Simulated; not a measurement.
# Two runs on CuO

The structure comes from a relaxation in the same program, started in the rocksalt type. Whether it is a known phase or the ground state wasn't checked. The listed cell was then made from it by scaling, straining or moving an atom.

First run: DFT, PBE, all-electron LAPW, scalar-relativistic.

Command: `dft run input.yaml --threads 1 --pin off --max-ram 2048MiB --backend cpu --events-out ev --progress --plain --runs-dir out` The run took 9.7 s on 1 thread of AMD EPYC 9R45 96-Core Processor (Zen 5), with other jobs on the host, peak memory 0.55 GiB.

```yaml
crystal:
  lattice:
    - [0.0, 2.1046977354, 2.1046977354]
    - [2.1046977354, 0.0, 2.1046977354]
    - [2.1046977354, 2.1046977354, 0.0]
  atoms:
    - { symbol: Cu, position: [0.0, 0.0, 0.0] }
    - { symbol: O, position: [0.5, 0.5, 0.5] }
kpoints:
  mp_grid: { grid: [16, 16, 16] }
scf:
  occupations: { method: fermi_dirac, width: 0.08 }
hamiltonian:
  xc: pbe
  pseudopotentials: { kind: all_electron, lapw: { basis_error: 0.0005 } }
output:
  forces: true
  stress: true
  eigenvalues: true
```

Result: converged; pressure 4.68 GPa; 8 SCF iterations.

The input is then changed:

```diff
@@ -10,5 +10,6 @@
   mp_grid: { grid: [16, 16, 16] }
 scf:
-  occupations: { method: fermi_dirac, width: 0.08 }
+  occupations: { method: cold, width: 0.05 }
+  convergence: { dr2_threshold: 1.0e-11 }
 hamiltonian:
   xc: pbe
```

(1) Predict the outcome of the changed run.

Results:

(1) It converged; energy at zero smearing -0.6 meV/atom from the first run; pressure 4.54 GPa; 10 SCF iterations.
